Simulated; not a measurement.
The calculation used an electronic-structure code, DFT PBE, scalar-relativistic, plane waves, PAW, and for the lanthanide a 4f-in-core norm-conserving potential. Settings: cutoff 690 eV, Γ-centred meshes spaced at most about 0.3 Å⁻¹, and about 0.25 Å⁻¹ or finer for metals (2π included), Gaussian smearing. No spin polarisation.

These are static total energies at zero pressure.

Compare these two cells of HoHgF4, each relaxed at this level.

1.

```yaml
crystal:
  lattice:
    - [0.00000, 3.42233, 3.42233]
    - [3.42233, 0.00000, 3.42233]
    - [3.42233, 3.42233, 0.00000]
  atoms:
    - { symbol: Ho, position: [0.00000, 0.00000, 0.00000] }
    - { symbol: Hg, position: [0.75000, 0.75000, 0.75000] }
    - { symbol: F, position: [0.37420, 0.37420, 0.37420] }
    - { symbol: F, position: [0.87740, 0.37420, 0.37420] }
    - { symbol: F, position: [0.37420, 0.37420, 0.87740] }
    - { symbol: F, position: [0.37420, 0.87740, 0.37420] }
```

2.

```yaml
crystal:
  lattice:
    - [4.13132, 0.00000, 0.00000]
    - [-2.06566, 3.57782, 0.00000]
    - [0.00000, 0.00000, 9.38807]
  atoms:
    - { symbol: Ho, position: [0.00000, 0.00000, 0.50000] }
    - { symbol: Hg, position: [0.00000, 0.00000, 0.00000] }
    - { symbol: F, position: [0.00000, 0.00000, 0.71325] }
    - { symbol: F, position: [0.00000, 0.00000, 0.28675] }
    - { symbol: F, position: [0.33333, 0.66667, 0.00000] }
    - { symbol: F, position: [0.66667, 0.33333, 0.00000] }
```

Question: Which is lower in energy, and by how much?

Answer: Cell 2 is lower, by 198 meV/atom. Cell 1 has space group F-43m (No. 216), 13.4 Å³/atom and no gap on its mesh; cell 2 has space group P6/mmm (No. 191), 23.1 Å³/atom and no gap. Counting F atoms around Hg and Ho (those within 1.25 times the shortest such distance or 1.15 times the sum of covalent radii, 1.27 where that leaves under three; a plus sign parts nearer from farther groups; the shortest distance is added where it exceeds 1.18 times the sum of covalent radii), cell 1 has Ho 12, Hg 12 from 2.8 Å and cell 2 has Ho 2, Hg 6+2 from 2.4 Å. The lower one is the more open, so pressure narrows the difference. In cell 1, around Ho lie 12 F at 2.84 Å and 4 Hg at 2.96 Å; around Hg lie 12 F at 2.84 Å and 4 Ho at 2.96 Å; F has 6 F at 2.40–2.44 Å, 3 Ho at 2.84 Å and 3 Hg at 2.84 Å. In cell 2, Ho is surrounded by 2 F at 2.00 Å; Hg has 6 F at 2.39 Å and 2 F at 2.69 Å; F on a site of symmetry 6mm has 1 Ho at 2.00 Å and 1 Hg at 2.69 Å; 1 more site not described. Both come from invented guesses. The lowest form computed isn't among them: it has Ho and Hg ordered on rutile sites, space group Cmmm (No. 65), 20.4 Å³/atom and lies 1.13 eV/atom below the best shown.

Weakly bound directions are ill-defined at this level, which has no dispersion term (P6/mmm), and this can change margins and order among such cells. These runs have no spin–orbit coupling, which can matter for Hg. In F-43m, P6/mmm an odd number of valence electrons (the lanthanide is held trivalent, its 4f shell in the core) allows no gap without spin; another valence of the lanthanide, a larger cell or a magnetic state could open one. A magnetic state wasn't ruled out in cells without spin, among them F-43m, P6/mmm. Cells relaxed within their symmetry can be saddle points. Some candidate types were left out of the draw beforehand, so a known form may be missing.

The lanthanide is trivalent by construction, without f bands, f moments or other valences.
